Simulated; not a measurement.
**Relaxing Ta3Au**

Method: DFT PBE, scalar-relativistic, plane waves, PAW. Cutoff 420 eV, Γ-centred k mesh, Gaussian smearing, no spin polarisation in the final step.

Ta3Au was placed on the anti-BiF3 (D0_3) structure type (Fm-3m, No. 225), with Au in place of Bi, Ta in place of F, at a guessed volume.

```
CELL_PARAMETERS angstrom
0.00000 3.36332 3.36332
3.36332 0.00000 3.36332
3.36332 3.36332 0.00000
ATOMIC_POSITIONS crystal
Ta 0.50000 0.50000 0.50000
Ta 0.25000 0.25000 0.25000
Ta 0.75000 0.75000 0.75000
Au 0.00000 0.00000 0.00000
```

Cell and atoms relax at zero pressure; the relaxation can't lower the symmetry of the start. After a coarse first stage the cell is made exact in the group found at 0.06 Å.

The zero of energy is the elements' standard structures at the same level; no fitted shifts are applied.

Task: What does it relax into?

Result: It keeps Fm-3m (No. 225). The result still has the anti-BiF3 (D0_3) structure. Conventional cell: a = 6.602 Å. Around Ta on Wyckoff site b (1 atom of the primitive cell) lie 8 Ta at 2.86 Å and 6 Au at 3.30 Å; around Ta on Wyckoff site c (2 atoms of the primitive cell) lie 4 Au at 2.86 Å, 4 Ta at 2.86 Å and 6 Ta at 3.30 Å; Au is coordinated by 8 Ta at 2.86 Å and 6 Ta at 3.30 Å.

```xyz
4
Lattice="0.0000 3.3010 3.3010 3.3010 0.0000 3.3010 3.3010 3.3010 0.0000" Properties=species:S:1:pos:R:3 pbc="T T T"
Ta    3.3010    3.3010    3.3010
Ta    1.6505    1.6505    1.6505
Ta    4.9514    4.9514    4.9514
Au    0.0000    0.0000    0.0000
```

Task: What are its volume, energy, density and gap?

Result: The volume per atom is 17.98 Å³. The density is 17.08 g/cm³. The energy over the elements is 0.09 eV/atom. The gap on the 12×12×12 mesh is 0 eV (a metal).

The final run used a 12×12×12 mesh on its 4-atom cell and 0.10 eV smearing. The k mesh leaves about 4 meV/atom of noise in metals. Spin–orbit coupling is left out. A structure relaxed within its symmetry needn't be a true minimum. The steps took of the order of 50 core-seconds in all.

Cost: 3 runs of about 0.87 core-minutes in all, on Arm Neoverse V1 (shared hosts).